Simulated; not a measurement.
MgSe:

```
Mg Se
1.0
     4.49026    0.00000    0.00000
    -2.24513    3.88868    0.00000
     0.00000    0.00000    2.75881
Mg Se
1 1
Direct
  0.00000 0.00000 0.00000
  0.66667 0.33333 0.50000
```

The cell was built by a generator and needn't be a form met in nature.

* Program: an electronic-structure code
* Task: relaxation of cell and atoms
* Functional: PBEsol
* Potentials or basis: built-in PAW
* Cutoff: 420 eV (not typed: the program's choice for these potentials)
* k mesh: 7 × 7 × 10
* Occupations: fermi-dirac, width 0.05 eV
* Spin: no spin polarisation

At the start: volume 24.09 Å³/atom.

Q: How do energy, volume and symmetry change on relaxing?

A: It ends after 12 steps and the volume is 21.18 Å³/atom (-12.1 %); space group P-6m2 (No. 187, to 0.05 Å).

The path:
```tsv
step	energy change (eV)	largest force (eV/Å)	volume (Å³)
1	0.0000	0.0000	48.17
2	-0.1749	0.0000	48.04
3	-0.4772	0.0000	47.85
4	-0.8079	0.0000	46.63
5	-1.1578	0.0000	43.64
6	-1.2555	0.0000	41.57
7	-1.2571	0.0000	42.00
8	-1.2573	0.0000	42.17
9	-1.2667	0.0000	42.17
10	-1.2673	0.0000	42.34
11	-1.2673	0.0000	42.36
12	-1.2673	0.0000	42.36
```

Final structure:
```cif
data_structure
_symmetry_space_group_name_H-M 'P 1'
_symmetry_Int_Tables_number 1
_cell_length_a 3.7616
_cell_length_b 3.7616
_cell_length_c 3.4570
_cell_angle_alpha 90.000
_cell_angle_beta 90.000
_cell_angle_gamma 120.000
_cell_volume 42.36
loop_
_atom_site_label
_atom_site_type_symbol
_atom_site_fract_x
_atom_site_fract_y
_atom_site_fract_z
_atom_site_occupancy
Mg1 Mg 0.00000 0.00000 0.00000 1
Se1 Se 0.66667 0.33333 0.50000 1
```

Caveat: the plane-wave basis is chosen anew once the cell has moved, so the energies of steps on either side of that aren't comparable; the PAW data sets come from PBE, with cores solved anew for the run's functional, which leaves a small shift of forces and pressure.

Cost: the PBEsol cell relaxation behind this (2 atoms in its input) took 12 s of wall time on 2 threads of Intel Xeon Platinum 8488C (Sapphire Rapids), with a peak memory of 0.42 GiB. Launch command: `dft run input.yaml --threads 2 --pin off --max-ram 5632MiB --backend cpu --events-out ev --progress --plain --runs-dir out`. The host was shared, and the program was a development build.
